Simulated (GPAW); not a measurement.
CeO:

```
CELL_PARAMETERS angstrom
0.00000 5.26637 5.26637
2.63318 0.00000 2.63318
2.63318 2.63318 0.00000
ATOMIC_POSITIONS crystal
Ce 0.00000 0.00000 0.00000
Ce 0.50000 0.00000 0.00000
O 0.12500 0.25000 0.25000
O 0.62500 0.25000 0.25000
```

The cell comes from a database or a generator and needn't be the stable form of this composition.

Base run:

```yaml
Program: GPAW 26.7.0
Functional: PBE
Potentials_or_basis: GPAW PAW data sets (gpaw-data 1.2.1)
Cutoff: 600 eV
Basis: pw
k_mesh: 6 × 6 × 6
Occupations: gaussian, width 0.05 eV
Spin: collinear spin, antiferromagnetic start
Starting_moments: "[1.0, -1.0, 0.0, 0.0] μB"
Hubbard_terms: Ce f U = 5 eV
```

Its results: band gap on the k mesh none (metal or under the smearing width); pressure 20.6 GPa; net moment 0.00 μB per cell; site moments Ce +0.93, -0.93; O -0.01, +0.01 μB.

Q: The run is repeated on the same cell with these changes: hubbard terms from Ce f U = 5 eV to Ce f U = 6 eV. What comes out?

A: Band gap on the k mesh none (metal or under the smearing width); pressure 22.1 GPa; net moment 0.00 μB per cell; site moments Ce +0.96, -0.96; O -0.01, +0.01 μB.

Caveats: the cutoff is short for stress and forces, so pressures can be off by a GPa or more; one-centre terms of the f shell are cut off; the magnetic or orbital state may not be the lowest; spin-orbit coupling is left out, which moves the levels of the heavy elements.

Time and hardware: of two timed runs behind this (inputs of 4 atoms), the shorter took 24 min of wall time and the longer 27 min, on one thread of Intel Xeon at 2.5 GHz (Skylake/Cascade Lake). The hosts were shared with other jobs, which can slow a run.
